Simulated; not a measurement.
Method: DFT PBE, scalar-relativistic, plane waves, PAW. Settings: cutoff 420 eV, Γ-centred meshes spaced at most about 0.3 Å⁻¹, and about 0.25 Å⁻¹ or finer for metals (2π included), Gaussian smearing. No spin polarisation.

These are static total energies at zero pressure.

**Question.** Order these relaxed structures of Zr3MoS by energy, lowest first, with the energy over the lowest of them.
A.

```
CELL_PARAMETERS angstrom
4.75918 0.00000 0.00000
0.00000 4.75918 0.00000
0.00000 0.00000 4.75918
ATOMIC_POSITIONS crystal
Zr 0.50000 0.50000 0.00000
Zr 0.00000 0.50000 0.50000
Zr 0.50000 0.00000 0.50000
Mo 0.00000 0.00000 0.00000
S 0.50000 0.50000 0.50000
```

B.

```
CELL_PARAMETERS angstrom
3.52224 0.00000 0.00000
0.00000 3.52224 0.00000
0.00000 0.00000 8.12568
ATOMIC_POSITIONS crystal
Zr 0.00000 0.00000 0.68663
Zr 0.00000 0.00000 0.31337
Zr 0.50000 0.50000 0.00000
Mo 0.50000 0.50000 0.50000
S 0.00000 0.00000 0.00000
```

C.

```
CELL_PARAMETERS angstrom
3.48130 0.00000 0.00000
0.00000 3.48130 0.00000
0.00000 0.00000 8.37203
ATOMIC_POSITIONS crystal
Zr 0.00000 0.00000 0.32542
Zr 0.00000 0.00000 0.69409
Zr 0.50000 0.50000 0.94847
Mo 0.50000 0.50000 0.51087
S 0.00000 0.00000 0.02116
```

**Answer.** C (0 meV/atom), B (16 meV/atom), A (519 meV/atom). Forms: C P4mm; B P4/mmm; A antiperovskite type, Pm-3m. Counting Mo or Zr atoms around S (for each partner element, those within 1.25 times its shortest distance or 1.15 times the sum of covalent radii, where it is the nearest in units of that sum or under 1.3): C has S 6; B has S 6; A has S 6. Origin: A and B, invented; C, invented, then shaken at random and relaxed again. Shaken at random and relaxed again, B falls into C, 16 meV/atom lower, so it is a saddle point or a shallow minimum.

For metals, differences of a few meV/atom aren't resolved. Cells without such a test can be saddle points. Some candidate types were left out of the draw beforehand, so a known form may be missing.
